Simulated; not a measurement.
# TiAs (Pm-3m): further runs

Runs on TiAs. Level: PBE. Tasks: density of states, electric field gradients.

All numbers are computed with an electronic-structure code; they aren't measurements. Logs are shortened: lines on timing, memory, paths and dates and some standing lists are left out, and cuts for length are marked.

### Step 1. Starting point

It takes space group Pm-3m (No. 221, cubic). Conventional cell: a = 3.195 Å, b = 3.195 Å, c = 3.195 Å, α = 90.00°, β = 90.00°, γ = 90.00°. Ti (site symmetry m-3m) is surrounded by 8 As at 2.77 Å. As (site symmetry m-3m) has 8 Ti at 2.77 Å as nearest neighbours.

The cell was built by a generator and needn't be a form met in nature.

### Step 2. Density of states, PBE

Contents of input.yaml:

```yaml
crystal:
  lattice:
    - [3.19461, 0.0, 0.0]
    - [0.0, 3.19461, 0.0]
    - [0.0, 0.0, 3.19461]
  atoms:
    - { symbol: Ti, position: [0.5, 0.5, 0.5] }
    - { symbol: As, position: [0.0, 0.0, 0.0] }
kpoints:
  mp_grid: { grid: [8, 8, 8] }
scf:
  occupations: { method: fermi_dirac, width: 0.05 }
hamiltonian:
  xc: pbe
  pseudopotentials: { kind: all_electron, datasets: crystal }
output:
  forces: true
  stress: true
  eigenvalues: true
  dos: { projected: false, de: 0.2, e_range: [-20, 10] }
```

Potentials or basis: all-electron PAW datasets made for the crystal.

Started as:

```sh
$ dft run input.yaml --threads 1 --pin off --max-ram 3072MiB --backend cpu --events-out ev --progress --plain --runs-dir out
```

The log of the run:

```text
Warning: RAYON_NUM_THREADS=1 ignored (pool sized by the plan → 1); use --threads N
hamiltonian.pseudopotentials.datasets: crystal makes datasets for this crystal and solves the spheres of its atoms anew in each pass: cutoff 300.0 eV, the density's 1200.0 eV; for an error of 0.50 meV an atom under PBE, 1.0 meV for the cell; an energy difference from a run of another recipe may be off by several times the error for the cell, under r2SCAN by more, where some 0.1 meV an atom stays at smaller errors; Ti in spheres of 1.376 Å, 12 of its electrons in bands; As in spheres of 1.376 Å, 15 of its electrons in bands
band count auto-derived: 20 (N_el = 27.0; filled up to band 14; 18 by the electrons, moments and atoms)
Engine: dft, x86_64-unknown-linux-gnu
Pseudopotentials: kind: all_electron
Pseudopotential: Ti, paw, valence charge 12, recommended cutoff 300 eV (normal), crystal/all_electron/pbe/scalar/gaussian/Ti, Koelling and Harmon's equation, gaussian nucleus
Pseudopotential: As, paw, valence charge 15, recommended cutoff 300 eV (normal), crystal/all_electron/pbe/scalar/gaussian/As, Koelling and Harmon's equation, gaussian nucleus
Functional definition: PBE
  parameter kappa = 0.804
  parameter beta = 0.06672455060314922
  exchange = pbe_x(kappa = kappa, mu = beta*pi^2/3)
  correlation = pbe_c(beta = beta)
Crystal: 2 atoms, lattice volume = 32.603 Å³
Basis set: ecut = 300 eV, 389 PW (Γ), exchange–correlation on 40×40×40 points (8 copies of the dense FFT grid, shifted against one another)
Bands: 20, of which v1, the nominal top of the filled ones, is band 14 counted from 1 (13 counted from 0)
Symmetry: 48 space group operations
Space group: Pm-3m (ITA 221), of the structure as read, at distance tolerance 3.2e-5 Å
k-points: 35 of 512
Non-local potential: Ti, projectors of the file, l = 0: 2, l = 1: 2, l = 2: 2
Non-local potential: As, projectors of the file, l = 0: 1, l = 1: 1, l = 2: 3
PAW form: soft (Blöchl's): semilocal exchange-correlation on the pseudo side does not see the compensation charge
PAW one-centre angular grid: Ti, 590 points (default); XC on its mesh's 1951 points in the sphere
PAW one-centre angular grid: As, 590 points (default); XC on its mesh's 1909 points in the sphere
Initial density: superposition of atomic densities (neutral atoms: chi_scale 0, normalization atom)
Initial wavefunctions: pseudopotential atomic-orbital guess
Functional: x = pbe(κ = 0.804, μ = 0.2195149727645171), c = pbe(β = 0.06672455060314922)
iter 1 solved again at ethr=1.70e-3 eV; its pass at ethr=1.00e-1 eV (dr2=4.59e-1 eV) is discarded
SCF iter   1: F=—  HF=-84758.454761 eV  |F-HF|=—  |Δ(HF+E_count)|=         —  Δρ=3.11e-2  dr2=4.35e-1  ethr=1.70e-3  ⟨swp⟩=3.5  Hψ=3632  notcnv=0
preconditioner: auto → none  [metal: Δε(μ)=0.042 eV  Ē_g=8.620 eV  σ=0.050 eV  W_gap=0.20  n_scr=6 (ndim 8)  ℏωp=19.5 eV  f_vac=0.000  D(μ)=2.25/eV (n_scr^D=26)  sad-step TF]
iter 2 solved again at ethr=1.19e-4 eV; its pass at ethr=1.61e-3 eV (dr2=3.21e-2 eV) is discarded
SCF iter   2: F=—  HF=-84758.394772 eV  |F-HF|=—  |Δ(HF+E_count)|=   6.00e-2  Δρ=1.15e-2  dr2=3.24e-2  ethr=1.19e-4  ⟨swp⟩=2.1  Hψ=2829  notcnv=0  defer=1
SCF iter   3: F=—  HF=-84758.429809 eV  |F-HF|=—  |Δ(HF+E_count)|=   3.50e-2  Δρ=1.50e-2  dr2=1.34e-1  ethr=1.19e-4  ⟨swp⟩=3.3  Hψ=1847  notcnv=0
SCF iter   4: F=—  HF=-84758.412166 eV  |F-HF|=—  |Δ(HF+E_count)|=   1.76e-2  Δρ=5.23e-3  dr2=1.15e-2  ethr=1.19e-4  ⟨swp⟩=3.1  Hψ=1994  notcnv=0
SCF iter   5: F=—  HF=-84758.414156 eV  |F-HF|=—  |Δ(HF+E_count)|=   1.99e-3  Δρ=2.48e-3  dr2=2.55e-3  ethr=4.26e-5  ⟨swp⟩=2.0  Hψ=1259  notcnv=0
SCF iter   6: F=—  HF=-84758.415899 eV  |F-HF|=—  |Δ(HF+E_count)|=   1.74e-3  Δρ=6.77e-4  dr2=2.27e-4  ethr=9.43e-6  ⟨swp⟩=2.0  Hψ=2864  notcnv=0
SCF iter   7: F=—  HF=-84758.415861 eV  |F-HF|=—  |Δ(HF+E_count)|=   3.83e-5  Δρ=8.19e-5  dr2=2.26e-6  ethr=8.41e-7  ⟨swp⟩=2.3  Hψ=1512  notcnv=0
SCF iter   8: F=—  HF=-84758.415895 eV  |F-HF|=—  |Δ(HF+E_count)|=   3.40e-5  Δρ=9.44e-5  dr2=3.84e-6  ethr=8.38e-9  ⟨swp⟩=3.7  Hψ=1724  notcnv=0
SCF iter   9: F=—  HF=-84758.415894 eV  |F-HF|=—  |Δ(HF+E_count)|=   1.07e-6  Δρ=4.46e-5  dr2=9.96e-7  ethr=8.38e-9  ⟨swp⟩=2.4  Hψ=1195  notcnv=0
SCF iter  10: F=-84758.415894 eV  HF=-84758.415894 eV  |F-HF|=6.50e-9  |Δ(HF+E_count)|=   1.89e-7  Δρ=3.44e-6  dr2=6.97e-9  ethr=3.69e-9  ⟨swp⟩=2.7  Hψ=1209  notcnv=0
SCF 1 converged in 10 iterations: F = -84758.415895 eV  dr2 = 6.97e-9
  Residual-converged pass: ⟨swp⟩=4.0  Hψ=1905  notcnv=0  max |occ|·‖R‖ = 5.2e-6 eV (tolerance 5.3e-6 eV)  dr2=6.98e-9  dr2_onsite=5.92e-9  max |Δocc| = 6.6e-10
SCF converged after 10 iterations
Free energy (F): -84758.415895 eV
Harris-Foulkes:  -84758.415895 eV  (|F-HF|=6.50e-9)
Internal energy: -84758.396485 eV  (E = F + TS)
E sigma→0 (E₀):  -84758.406190 eV
Entropy (-TS):   -0.019410 eV (-9.705 meV/atom)
Past the cutoff: the bands carry plane waves up to 1.75 times it, of which those up to 1.5 times it add -0.000396 eV an atom, each by itself; the spheres take 0.000226 eV an atom off the energy for waves past 1.75 times it
By the cutoff:   a pressure is off by up to 0.007 GPa (1.2 times the spheres' own share and the shells' term, over an atom's volume, and 0.004 GPa: a bound that held against runs at twice the plane waves)
Past the cutoffs: a stress includes 0.0041 GPa for waves and charges beyond them, in addition to the slope of what the spheres take
In the spheres:  the bands' charges fall short by 3.0e-6 e at most (sound up to 1e-3)
Fermi energy:    15.329165 eV
--- Per-component energies (eV) ---
  E_band       = -291.519278
  E_kinetic    = 199.206505
  E_local      = -1357.261979  (includes V_loc(G=0)·N_el)
  E_nonlocal   = -1283.258635
  E_hartree    = 767.198563
  E_xc         = -101.066894
  E_vxc        = -131.395155  (∫ρ·V_xc dr)
  E_paw        = -87882.986121  (= ΣΔE_a)
  E_vpaw       = -7163.209470  (= ΣTr[D̂ρ^β])
  E_ewald      = -3010.230738
  E_smearing   = -0.019410  (= −TS)
  E_closure    = 7910.002816  (closes the sum)
  Σ components = -84758.415895   (vs F -84758.415895, Δ=0.00e0)
  The terms above E_closure are by the made datasets' own strengths, without shells solved beside the bands.
--- Forces (eV/Å), atoms counted from 1 ---
  atom   1  Ti     0.00000000     0.00000000    -0.00000000
  atom   2  As    -0.00000000     0.00000000    -0.00000000
  max |Σ_I F_I| component: 5.82e-30 eV/Å
--- Stress (GPa, compression-positive) ---
       -0.163964       0.000000       0.000000
        0.000000      -0.163964       0.000000
        0.000000       0.000000      -0.163964
  P = ⅓ Tr σ = -0.1640 GPa (-1.640 kbar)
--- Band table (eV; the first three rows and the last of 35) ---
  k-point 0: bands = ["-41.5444", "-19.9919", "-19.9919", "-19.9824", "-19.9824", "-19.9824", "-17.7530", "-17.7530", "-17.7530", "2.0206", "14.0732", "14.0732", "16.0690", "16.0690", "16.0690", "17.1724", "17.1724", "17.1724"]
  k-point 1: bands = ["-41.5424", "-19.9917", "-19.9893", "-19.9839", "-19.9839", "-19.9823", "-17.7775", "-17.7497", "-17.7497", "2.2231", "13.2118", "14.1709", "15.5671", "15.5671", "16.0177", "17.1949", "17.8369", "17.8369"]
  k-point 2: bands = ["-41.5374", "-19.9915", "-19.9877", "-19.9877", "-19.9832", "-19.9821", "-17.8363", "-17.7416", "-17.7416", "2.7904", "11.2635", "14.4254", "14.9254", "14.9254", "16.6120", "17.2500", "18.9746", "18.9746"]
  k-point 34: bands = ["-41.5038", "-20.0043", "-20.0043", "-20.0043", "-19.9629", "-19.9629", "-17.8560", "-17.8560", "-17.8560", "6.9935", "10.5511", "10.5511", "10.5511", "18.1115", "18.1115", "18.5093", "18.5093", "18.5093"]
```

Wall time 18 s (1 thread of Intel Xeon at 2.50GHz (Skylake/Cascade Lake), shared host); peak memory 0.47 GiB.

Results:

```
Free energy            : -84758.4159 eV
Pressure               : -0.2 GPa
Band gap on the k mesh : none (metal or under the smearing width)
```

States per cell in windows of 0.5 eV (zero at the Fermi level; states under -8 eV left out):
```tsv
from (eV)	total
-8.0	0.00
-7.5	0.00
-7.0	0.00
-6.5	0.08
-6.0	0.19
-5.5	0.32
-5.0	0.78
-4.5	0.65
-4.0	0.52
-3.5	0.47
-3.0	0.38
-2.5	0.38
-2.0	0.51
-1.5	0.46
-1.0	1.01
-0.5	1.21
0.0	0.88
0.5	0.63
1.0	1.51
1.5	0.93
2.0	1.05
2.5	1.45
3.0	0.58
3.5	0.43
4.0	0.96
4.5	0.66
5.0	0.32
5.5	0.26
6.0	0.31
6.5	0.33
7.0	0.45
7.5	0.48
```

Caveat: the program warned that the printed levels may be off, so bands, gaps and densities of states are rough; the density of states is complete only up to the lowest level of the last band computed.

### Step 3. Electric field gradients, PBE

input.yaml, as its differences from that of step 2:

```diff
@@ -19,2 +19,4 @@
   eigenvalues: true
-  dos: { projected: false, de: 0.2, e_range: [-20, 10] }
+  efg: {}
+  elf: true
+  volumetric_format: npy
```

Potentials or basis: all-electron PAW datasets made for the crystal.

Started as:

```sh
$ dft run input.yaml --threads 1 --pin off --max-ram 3072MiB --backend cpu --events-out ev --progress --plain --runs-dir out
```

The log of the run:

```text
Warning: RAYON_NUM_THREADS=1 ignored (pool sized by the plan → 1); use --threads N
hamiltonian.pseudopotentials.datasets: crystal makes datasets for this crystal and solves the spheres of its atoms anew in each pass: cutoff 300.0 eV, the density's 1200.0 eV; for an error of 0.50 meV an atom under PBE, 1.0 meV for the cell; an energy difference from a run of another recipe may be off by several times the error for the cell, under r2SCAN by more, where some 0.1 meV an atom stays at smaller errors; Ti in spheres of 1.376 Å, 12 of its electrons in bands; As in spheres of 1.376 Å, 15 of its electrons in bands
band count auto-derived: 20 (N_el = 27.0; filled up to band 14; 18 by the electrons, moments and atoms)
[... 9 set-up lines as earlier in the session ...]
Crystal: 2 atoms, lattice volume = 32.603 Å³
Basis set: ecut = 300 eV, 389 PW (Γ), exchange–correlation on 40×40×40 points (8 copies of the dense FFT grid, shifted against one another)
Bands: 20, of which v1, the nominal top of the filled ones, is band 14 counted from 1 (13 counted from 0)
[... 2 set-up lines as earlier in the session ...]
k-points: 35 of 512
[... 8 set-up lines as earlier in the session ...]
iter 1 solved again at ethr=1.70e-3 eV; its pass at ethr=1.00e-1 eV (dr2=4.59e-1 eV) is discarded
[... 12 lines left out ...]
SCF 1 converged in 10 iterations: F = -84758.415895 eV  dr2 = 6.97e-9
  Residual-converged pass: ⟨swp⟩=4.0  Hψ=1905  notcnv=0  max |occ|·‖R‖ = 5.2e-6 eV (tolerance 5.3e-6 eV)  dr2=6.98e-9  dr2_onsite=5.92e-9  max |Δocc| = 6.6e-10
SCF converged after 10 iterations
Free energy (F): -84758.415895 eV
Harris-Foulkes:  -84758.415895 eV  (|F-HF|=6.50e-9)
Internal energy: -84758.396485 eV  (E = F + TS)
E sigma→0 (E₀):  -84758.406190 eV
Entropy (-TS):   -0.019410 eV (-9.705 meV/atom)
Past the cutoff: the bands carry plane waves up to 1.75 times it, of which those up to 1.5 times it add -0.000396 eV an atom, each by itself; the spheres take 0.000226 eV an atom off the energy for waves past 1.75 times it
By the cutoff:   a pressure is off by up to 0.007 GPa (1.2 times the spheres' own share and the shells' term, over an atom's volume, and 0.004 GPa: a bound that held against runs at twice the plane waves)
Past the cutoffs: a stress includes 0.0041 GPa for waves and charges beyond them, in addition to the slope of what the spheres take
In the spheres:  the bands' charges fall short by 3.0e-6 e at most (sound up to 1e-3)
Fermi energy:    15.329165 eV
--- Per-component energies (eV) ---
  E_band       = -291.519278
  E_kinetic    = 199.206505
  E_local      = -1357.261979  (includes V_loc(G=0)·N_el)
  E_nonlocal   = -1283.258635
  E_hartree    = 767.198563
  E_xc         = -101.066894
  E_vxc        = -131.395155  (∫ρ·V_xc dr)
  E_paw        = -87882.986121  (= ΣΔE_a)
  E_vpaw       = -7163.209470  (= ΣTr[D̂ρ^β])
  E_ewald      = -3010.230738
  E_smearing   = -0.019410  (= −TS)
  E_closure    = 7910.002816  (closes the sum)
  Σ components = -84758.415895   (vs F -84758.415895, Δ=0.00e0)
  The terms above E_closure are by the made datasets' own strengths, without shells solved beside the bands.
--- Forces (eV/Å), atoms counted from 1 ---
  atom   1  Ti     0.00000000     0.00000000    -0.00000000
  atom   2  As    -0.00000000     0.00000000    -0.00000000
  max |Σ_I F_I| component: 5.82e-30 eV/Å
--- Stress (GPa, compression-positive) ---
       -0.163964       0.000000       0.000000
        0.000000      -0.163964       0.000000
        0.000000       0.000000      -0.163964
  P = ⅓ Tr σ = -0.1640 GPa (-1.640 kbar)
--- PAW observables at the nuclei: V_zz in 10²¹ V/m², potentials from the cell's mean, atoms counted from 1 ---
  atom   1  Ti V_zz =    -0.000000   η = 0.0000   by run symmetry: forbidden
            electrostatic potential = -2532.286748 V   contact ρ = 56828.697754 e/Å³
  atom   2  As V_zz =    +0.000000   η = 0.0000   by run symmetry: forbidden
            electrostatic potential = -4520.286164 V   contact ρ = 235571.736554 e/Å³
--- Band table (eV; the first three rows and the last of 35) ---
  k-point 0: bands = ["-41.5444", "-19.9919", "-19.9919", "-19.9824", "-19.9824", "-19.9824", "-17.7530", "-17.7530", "-17.7530", "2.0206", "14.0732", "14.0732", "16.0690", "16.0690", "16.0690", "17.1724", "17.1724", "17.1724"]
  k-point 1: bands = ["-41.5424", "-19.9917", "-19.9893", "-19.9839", "-19.9839", "-19.9823", "-17.7775", "-17.7497", "-17.7497", "2.2231", "13.2118", "14.1709", "15.5671", "15.5671", "16.0177", "17.1949", "17.8369", "17.8369"]
  k-point 2: bands = ["-41.5374", "-19.9915", "-19.9877", "-19.9877", "-19.9832", "-19.9821", "-17.8363", "-17.7416", "-17.7416", "2.7904", "11.2635", "14.4254", "14.9254", "14.9254", "16.6120", "17.2500", "18.9746", "18.9746"]
  k-point 34: bands = ["-41.5038", "-20.0043", "-20.0043", "-20.0043", "-19.9629", "-19.9629", "-17.8560", "-17.8560", "-17.8560", "6.9935", "10.5511", "10.5511", "10.5511", "18.1115", "18.1115", "18.5093", "18.5093", "18.5093"]
```

Run time: 17 s. Hardware: 1 thread of Intel Xeon at 2.50GHz (Skylake/Cascade Lake), shared host; peak memory 0.47 GiB.

Results:

```yaml
Free_energy: -84758.4159 eV
Pressure: -0.2 GPa
Band_gap_on_the_k_mesh: none (metal or under the smearing width)
```

Levels at points of the mesh, in eV from the Fermi level:
```tsv
k point	band 11	band 12	band 13	band 14	band 15	band 16
(0.00, 0.00, 0.00)	-1.26	-1.26	0.74	0.74	0.74	1.84
(0.00, 0.00, -0.50)	-6.66	-0.99	-0.99	-0.48	2.00	2.71
(0.00, -0.50, -0.50)	-4.33	-4.33	-1.27	0.81	0.81	2.15
(-0.50, -0.50, -0.50)	-4.78	-4.78	-4.78	2.78	2.78	3.18
```
